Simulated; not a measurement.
## Trial structures of HoHgF₄: starts and ends

Computed with DFT PBE, scalar-relativistic, plane waves, PAW, and for the lanthanide a 4f-in-core norm-conserving potential. All cells share a 690 eV cutoff and Γ-centred k meshes spaced at most about 0.3 Å⁻¹ (about 0.25 or finer for metals, 2π included). No spin polarisation in the final relaxations.

Each guess was relaxed in cell and atoms at zero pressure, within the symmetry of its start. Temperature and zero-point effects are left out. Coordination counts F atoms around Hg and Ho (those within 1.25 times the shortest such distance or 1.15 times the sum of covalent radii, 1.27 where that leaves under three; a plus sign parts nearer from farther groups; the shortest distance is added where it exceeds 1.18 times the sum of covalent radii).

```csv
guess,made from,start group,V start (Å³/atom),end group,V end (Å³/atom),coordination at the end,gap on mesh (eV),E over the lowest end (meV/atom)
1,GdErCo4 type,F-43m,15.9,F-43m,13.4,"Ho 12, Hg 12 from 2.8 Å",0,1329
2,TaAlO4 type,Cmmm,15.2,Cmmm,20.4,"Ho 6, Hg 4+2 from 2.6 Å",0,0
3,random cell,P6/mmm,17.1,?,?,?,?,?
4,LaNdC4 type,P4/mmm,14.6,P4/mmm,13.9,"Ho 2+8, Hg 10 from 2.7 Å",0,458
```

Guess 3 as it starts:

```
Ho Hg F
1.0
     4.12356    0.00000    0.00000
    -2.06178    3.57111    0.00000
     0.00000    0.00000    6.98317
Ho Hg F
1 1 4
Direct
  0.00000 0.00000 0.50000
  0.00000 0.00000 0.00000
  0.00000 0.00000 0.75118
  0.00000 0.00000 0.24882
  0.33333 0.66667 0.00000
  0.66667 0.33333 0.00000
```

Question: Predict the end of this guess and its energy over the lowest end.

Answer: It ends in space group P6/mmm (No. 191), with a = 4.131 Å, c = 9.388 Å, 23.1 Å³/atom and no gap. It lies 1.13 eV/atom over the lowest end, above guess 4 and below guess 1. Counting F atoms around Hg and Ho, this end has Ho 2, Hg 6+2 from 2.4 Å and the lowest (guess 2) has Ho 6, Hg 4+2 from 2.6 Å.

Space group P6/mmm (No. 191). a = 4.131 Å, b = 4.131 Å, c = 9.388 Å, α = 90.00°, β = 90.00°, γ = 120.00°
```
atom  site  symmetry       x       y       z
  Ho    1b     6/mmm  0.0000  0.0000  0.5000
  Hg    1a     6/mmm  0.0000  0.0000  0.0000
   F    2e       6mm  0.0000  0.0000  0.7132
   F    2c      -6m2  0.3333  0.6667  0.0000
```

Formation energies are uncorrected and refer to the elements' standard structures at the same level (F₂ as a molecule). The references include crystalline Hg.

Question: Is the lowest end bound against the elements?

Answer: Yes: its formation energy is −2.94 eV/atom. Whether it is stable depends on the other phases of the system, which aren't compared here.

No dispersion correction is applied, so the spacing and binding between layers, chains or molecules are poorly described (Cmmm, P6/mmm), and this can change margins and order among such cells. These runs have no spin–orbit coupling, which can matter for Hg. In Cmmm, P4/mmm, P6/mmm, F-43m an odd number of valence electrons (the lanthanide is held trivalent, its 4f shell in the core) allows no gap without spin; another valence of the lanthanide, a larger cell or a magnetic state could open one. A magnetic state wasn't ruled out in cells without spin, among them P6/mmm, F-43m. Cells relaxed within their symmetry can be saddle points. A lower structure may well exist outside this small set. Some candidate types were left out of the draw beforehand, so a known form may be missing.

The lanthanide is trivalent by construction, without f bands, f moments or other valences. The reference runs of the other elements, and any phases without the lanthanide, used 420 eV, which shifts energies against them by under 10 meV/atom. The lanthanide's reference is the lowest of its hcp, dhcp and fcc cells.

Run times: 4 of the runs behind this (PBE cell relaxation; inputs of 6 atoms) took 1.8 to 4.4 min of wall time each, on one thread of Intel Xeon at 2.7 GHz. Launch command: `dft run input.yaml --threads 1 --pin off --max-ram 2560MiB --backend cpu --events-out ev --progress --plain --runs-dir out`. The hosts were shared with other jobs. The program was a development build.
